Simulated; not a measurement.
# Structure optimisation: osmium, diamond

Computed with an electronic-structure code, DFT, PBE, plane waves (420 eV) with PAW, scalar-relativistic.

k-point mesh 10×10×10, Fermi-Dirac smearing 0.1 eV, no spin polarisation. Cell and atoms relax.

Starting structure:

```
Os
1.0
     0.00000    2.66317    2.66317
     2.66317    0.00000    2.66317
     2.66317    2.66317    0.00000
Os
2
Cartesian
  0.6658 0.6658 0.6658
  4.6605 4.6605 4.6605
```

Q: What cell does the relaxation end in?

A: Fd-3m with a = 5.557 Å; 21.44 Å³ per atom against 18.89 at the start (13.5 %).

Q: How much energy does the relaxation gain?

A: 246.9 meV per atom.

Path of the relaxation (the plane waves are chosen anew near the end, which can shift the energy a little):

| step | E − E(final) (meV/atom) | V (Å³/atom) | P (GPa) | max force (eV/Å) |
| --- | --- | --- | --- | --- |
| 0 | 246.92 | 18.888 | 34.75 | 0.000 |
| 1 | 3.45 | 21.742 | -2.74 | 0.000 |
| 2 | 0.91 | 21.505 | -0.56 | 0.000 |
| 3 | 0.79 | 21.445 | 0.01 | 0.000 |
| 4 | 0.00 | 21.445 | 0.03 | 0.000 |

Cost: the PBE relaxation behind this (2 atoms in its input) took 13 s (wall time) on one thread of Intel Xeon Platinum 8259CL (Skylake/Cascade Lake). The host was shared, so the time is rough. The program was a development build.
